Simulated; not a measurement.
## CuTe in the zincblende structure

Level of theory: DFT, PBE, scalar-relativistic, collinear spin; plane waves to 420 eV with PAW datasets, Γ-centred 10×10×10 mesh, 0.05 eV Gaussian smearing. The datasets are the program's generated set soft_2.

```xyz
2
Lattice="0.0000 2.9478 2.9478 2.9478 0.0000 2.9478 2.9478 2.9478 0.0000" Properties=species:S:1:pos:R:3 pbc="T T T"
Cu    0.0000    0.0000    0.0000
Te    1.4739    1.4739    1.4739
```

The start was a prototype's sites filled with these elements. The Crystallography Open Database lists the compound in space group Pmmn, so this is a trial structure.

Magnetic state: non-magnetic, site spin moments none.

The geometry was relaxed with PBE and stays fixed; the gap of the first row includes a band path, the others are on their meshes. A negative pressure means that the level wants a smaller cell.

```csv
level,k-mesh,gap (eV),P (GPa),rough cost (core-min)
PBE,10×10×10,metal,0.0,–
```

Task: Give the gap and the pressure for r²SCAN (10×10×10, 500 eV).

Result: Gap zero (metallic), pressure -1.6 GPa; cost of the order of 70 core-seconds.

Task: What do the gap and the pressure become under PBEsol (10×10×10)?

Result: Gap zero (metallic), pressure -3.3 GPa.

Task: Give the gap and the pressure for PBE with spin–orbit coupling, moments started along [001] (10×10×10).

Result: Gap zero (metallic), pressure 0.1 GPa; cost of the order of 2.7 core-minutes.

Task: And under LDA (10×10×10): gap, pressure?

Result: Gap zero (metallic), pressure -5.3 GPa.

**Reading the ladder.**

To first order a pressure P at this geometry moves the equilibrium volume by ΔV/V ≈ P/B0, with B0 = 56 GPa from PBE's equation of state: r²SCAN −1.65/56.1 = −2.9 %, about 24.9 Å³/atom; PBEsol −3.26/56.1 = −5.8 %, about 24.1 Å³/atom; LDA −5.29/56.1 = −9.4 %, about 23.2 Å³/atom (from 25.61). These are estimates, not relaxations, and those over 6 % overshoot where the cell shrinks, since it stiffens.

The pressures rise from LDA over PBEsol to PBE. The gradient terms favour an uneven density and so weaken the binding; PBEsol's are smaller than PBE's, and LDA has none.

Pressures are a third of the stress tensor's trace; costs are rough, on shared cores (Arm Neoverse V2).
